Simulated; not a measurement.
The calculation used an electronic-structure code, DFT PBE, scalar-relativistic, plane waves, PAW. All cells share a 420 eV cutoff and Γ-centred k meshes spaced about 0.3 Å⁻¹ or finer (0.25 for metals, 2π included). No spin polarisation. Cell and atoms relax within the symmetry of the start, first on a coarse mesh.

One candidate of a structure search for La2Te3 was a random cell (P6/mmm), with a guessed size:

```cif
data_structure
_symmetry_space_group_name_H-M 'P 1'
_symmetry_Int_Tables_number 1
_cell_length_a 6.0909
_cell_length_b 6.0909
_cell_length_c 5.9360
_cell_angle_alpha 90.000
_cell_angle_beta 90.000
_cell_angle_gamma 120.000
_cell_volume 190.72
loop_
_atom_site_label
_atom_site_type_symbol
_atom_site_fract_x
_atom_site_fract_y
_atom_site_fract_z
_atom_site_occupancy
La1 La 0.33333 0.66667 0.50000 1
La2 La 0.66667 0.33333 0.50000 1
Te1 Te 0.50000 0.00000 0.00000 1
Te2 Te 0.00000 0.50000 0.00000 1
Te3 Te 0.50000 0.50000 0.00000 1
```

Question: Where does the relaxation end?

Answer: It goes from P6/mmm at 38.1 Å³/atom to P6/mmm at 51.5 Å³/atom. Conventional cell: a = 8.383 Å, c = 4.234 Å. Around La lie 6 Te at 3.22 Å; Te has 4 La at 3.22 Å and 6 Te at 4.19–4.23 Å.

```cif
data_structure
_symmetry_space_group_name_H-M 'P6/mmm'
_symmetry_Int_Tables_number 191
_cell_length_a 8.3829
_cell_length_b 8.3829
_cell_length_c 4.2338
_cell_angle_alpha 90.000
_cell_angle_beta 90.000
_cell_angle_gamma 120.000
_cell_volume 257.66
loop_
_atom_site_label
_atom_site_type_symbol
_atom_site_symmetry_multiplicity
_atom_site_Wyckoff_symbol
_atom_site_fract_x
_atom_site_fract_y
_atom_site_fract_z
_atom_site_occupancy
La1 La 2 d 0.33333 0.66667 0.50000 1
Te1 Te 3 f 0.50000 0.00000 0.00000 1
```

Question: Compare it with the best structure found for La2Te3 at this level.

Answer: It lies 107 meV/atom above the lowest cell, which is no proven ground state. Space group P-4m2 (No. 115), tetragonal, a = 4.470 Å, c = 9.056 Å. Around La lie 7 Te at 3.27–3.37 Å; Te on a site of symmetry 2mm is surrounded by 5 La at 3.29–3.37 Å; Te on a site of symmetry -4m2 has 4 La at 3.27 Å. Counting Te atoms around La (those within 1.25 times the shortest such distance or 1.15 times the sum of covalent radii), the guess's end has La 6 and the lowest cell has La 7. The lowest cell has 36.2 Å³/atom and a gap of 0.17 eV on its mesh, against no gap for the guess's end.

These runs have no spin–orbit coupling, which can matter for Te. Kohn–Sham gaps at this level usually fall short of measured ones. The missing spin–orbit coupling can work the other way here. The zero gap of P6/mmm may come from the functional, which often closes small gaps, or the cell may be a true semimetal. Small gaps are read on the mesh alone, and bands can cross between its points. The guess's end is held by its symmetry and can be a saddle point. Some types were kept out of the candidates beforehand, so the set may lack a known form.

Run times: 3 of the runs behind this (PBE cell relaxation; inputs of 5 atoms) took 27 to 79 s of wall time each, on one thread of Intel Xeon 6975P-C (Granite Rapids). Launch command: `dft run input.yaml --threads 1 --pin off --max-ram 2560MiB --backend cpu --events-out ev --progress --plain --runs-dir out`. The hosts were shared with other jobs. The program was a development build.
